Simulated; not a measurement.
Cu Kα1 powder pattern (kinematic, no thermal factors).
2θ (°) (relative intensity): 28.01 (15), 30.21 (33), 31.66 (13), 35.69 (100), 37.64 (10), 41.66 (15), 47.57 (2), 49.00 (9), 53.66 (24), 57.39 (15), 57.89 (2), 61.61 (9), 62.82 (4), 63.65 (2), 66.12 (16), 66.68 (4), 67.39 (11), 68.75 (1), 70.14 (3), 74.49 (3), 75.60 (2), 76.90 (3), 82.44 (5), 82.86 (4), 87.17 (3), 87.91 (1), 88.19 (6)

The pattern is computed from a structure relaxed with DFT PBE, scalar-relativistic, plane waves, PAW. No spin polarisation. Its elements are Cu, Sn.

Give the structure.

CuSn3.
Space group P-6m2 (No. 187). a = 3.414 Å, b = 3.414 Å, c = 9.550 Å, α = 90.00°, β = 90.00°, γ = 120.00°
| atom | site | symmetry | x | y | z |
| --- | --- | --- | --- | --- | --- |
| Cu | 1c | -6m2 | 0.3333 | 0.6667 | 0.0000 |
| Sn | 1d | -6m2 | 0.3333 | 0.6667 | 0.5000 |
| Sn | 2i | 3m. | 0.6667 | 0.3333 | 0.2042 |

A pattern alone doesn't exclude other cells with like lines; this is the one computed.

Another cell of CuSn3 relaxed alike, in P4/mmm, lies 26 meV/atom lower, so this cell isn't the stable form at this level.

The cell was found from a structure generator's guess, not taken from experiment.

Wall-clock times with 4 atoms in the input, where recorded: PBE single point, 3.4 min; PBE cell relaxation (2 runs), 4.9 to 5.2 min each. They ran on one thread of Intel Xeon at 2.7 GHz. This isn't a like-for-like benchmark. The hosts were shared with other jobs. The program was a development build.
